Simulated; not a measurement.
## Yb and Gd sharing the Yb sites of YbNi2

All numbers are calculated (PBEsol, collinear spin where a start has a moment, no spin-orbit coupling; PAW set soft_2, 420 eV, k-mesh 4×4×4), not measured.

End member YbNi2, relaxed:

```
Yb Ni
1.0
     0.00000   -3.49966    3.49966
     0.00000    3.49966    3.49966
    -6.99931    0.00000    0.00000
Yb Ni
4 8
Direct
  0.00000 0.50000 0.25000
  0.50000 0.00000 0.75000
  0.00000 0.00000 0.50000
  0.50000 0.50000 0.00000
  0.00000 0.25000 0.87500
  0.50000 0.75000 0.37500
  0.00000 0.75000 0.87500
  0.50000 0.25000 0.37500
  0.25000 0.50000 0.62500
  0.75000 0.00000 0.12500
  0.75000 0.50000 0.62500
  0.25000 0.00000 0.12500
```

The end members, relaxed in this structure: Yb: 14.29 Å³ an atom; Gd: 14.76 Å³ an atom. The 4 Yb sites of a small cell are then shared in one or more ways, and cell and atoms relax.

Q: Do the two mix?

A: 

```csv
sites taken,mixing energy (meV a mixed site),volume (Å³ an atom),volume over the mean of the ends (%),moment (μB)
"3 Yb, 1 Gd",-33,14.40,-0.1,7.1
"1 Yb, 3 Gd",-40,14.66,0.1,20.9
"2 Yb, 2 Gd",-45,14.50,-0.2,14.0
```

Every mixed cell lies below the line between these two end members. The end members were relaxed in their own small cells and meshes; in the cell and mesh used here they stand at -0.06 and 0.17 GPa, the mixed cells at up to 0.13 GPa, so excess volumes under about 1 % aren't settled.

One relaxed mixed cell (YbGd3Ni8):

```
mixed
1.0
    -0.0005   -3.5230    3.5231
    -0.0006    3.5236    3.5237
    -7.0839    0.0001    0.0010
Gd Yb Ni
3 1 8
Direct
  0.0004 0.4988 0.2446
  0.5003 0.9988 0.7565
  0.0003 0.9987 0.5006
  0.5004 0.4987 0.0006
  0.0003 0.2496 0.8746
  0.5004 0.7487 0.3758
  0.0003 0.7479 0.8746
  0.5004 0.2488 0.3758
  0.2504 0.4988 0.6253
  0.7495 0.9988 0.1266
  0.7503 0.4988 0.6253
  0.2512 0.9988 0.1266
```

Caveats: 4f shell without a U, which puts 4f levels too near the Fermi level; Gd without a U keeps its half-filled shell, but its 4f levels lie too near the Fermi level; a metal with Cr, Mn, Fe, Co or Ni was run without spin, and may be magnetic; open f or d shells may hold a state above the lowest; a small cell repeats its arrangement periodically, so this isn't a truly random crystal; the end members kept the symmetry of the structure while the mixed cells were free to distort, which can lower these; an end member made by putting another element on the site need not exist, and other phases weren't compared.

Yb and Gd mix favourably at all three compositions, most strongly at equal shares. Both end members have similar volumes, with Yb slightly smaller as the lanthanide contraction leads one to expect for trivalent ions, so exchanging them should strain the Ni framework little. Small mismatch explains a low cost of mixing, but not an energy gain. That gain may come from charge redistribution between the rare-earth sites and the Ni-derived bands, or from the mixed cells' extra freedom to relax.

The total moment follows the Gd count, at close to the spin of a half-filled 4f shell for each Gd, with the Gd spins parallel. This leaves almost no net spin for Yb, whereas YbNi2 is known as a compound of essentially trivalent Yb with a local 4f moment. The semilocal functional probably fails to localise the Yb 4f hole, so the moments say little about Yb magnetism or valence in the alloy. Parallel Gd spins aren't shown to be the ground state either, as no antiparallel arrangement is compared.

Wall times, where recorded: PBEsol single point (2 runs, 12 atoms), 5.2 to 19 s each; PBEsol cell relaxation (5 runs, 6 to 12 atoms), 11 s to 5.7 min each. They ran on 8 threads of Arm Neoverse V2. Launch command: `dft run input.yaml --threads 8 --pin off --max-ram 14336MiB --backend cpu --events-out ev --progress --plain --runs-dir out`. Each time covers all that its run computed. The hosts were shared, and the program was a development build.
